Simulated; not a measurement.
## Structures of Ti₃B: which is lowest?

Plane-wave DFT with scalar-relativistic PAW potentials, cutoff 420 eV, Γ-centred meshes chosen by cell and gap, Gaussian smearing with energies taken to zero width. Every cell was relaxed (cell and atoms) in a run of its own, within the symmetry of its start. Functional: PBE.

Relaxed structures (starts from databases or built by putting these elements on another compound's sites):
A. P6_3/mmc, 8 atoms in the computed cell, a = 4.104 Å, c = 7.545 Å; sites (symmetry × multiplicity) Ti -6m2 × 2 + 3m. × 4, B -6m2 × 2; start: built
B. I4/mmm, 4 atoms in the computed cell, a = 3.657 Å, c = 8.189 Å; sites (symmetry × multiplicity) Ti -4m2 × 4 + 4/mmm × 2, B 4/mmm × 2; start: built
C. Pm-3m, 4 atoms in the computed cell, a = 3.777 Å; sites (symmetry × multiplicity) Ti 4/mm.m × 3, B m-3m × 1; start: built
D. R-3c, 8 atoms in the computed cell, a = 5.306 Å, c = 15.164 Å; sites (symmetry × multiplicity) Ti .2 × 18, B -3. × 6; start: built

Task: Rank them by energy. Could pressure change the order?

Result:
| structure | group | E − E(lowest) (meV/atom) | V (Å³/atom) | gap on mesh (eV) |
| --- | --- | --- | --- | --- |
| D | R-3c | 0.0 | 15.41 | 0.00 |
| A | P6_3/mmc | 72 | 13.76 | 0.00 |
| C | Pm-3m | 139 | 13.47 | 0.00 |
| B | I4/mmm | 164 | 13.69 | 0.00 |

D is lowest, 72 meV/atom under A. A is denser by 1.65 Å³/atom, so pressure favours it: ΔE/ΔV, with ΔE in eV and 1 eV/Å³ = 160.2 GPa, gives about 7 GPa for equal enthalpy if both cells were rigid, a rough figure since the two compress differently. Other structures may lie lower than all of these, and vibrations aren't counted.

Cost: 4 timed runs behind this (PBE cell relaxation; inputs of 4 to 8 atoms) needed 21 s to 6.3 min of wall time each, on one thread of Intel Xeon 6975P-C (Granite Rapids) or Intel Xeon Platinum 8259CL (Skylake/Cascade Lake). Launch command: `dft run input.yaml --threads 1 --pin off --max-ram 2560MiB --backend cpu --events-out ev --progress --plain --runs-dir out`. The hosts were shared, and the program was a development build.
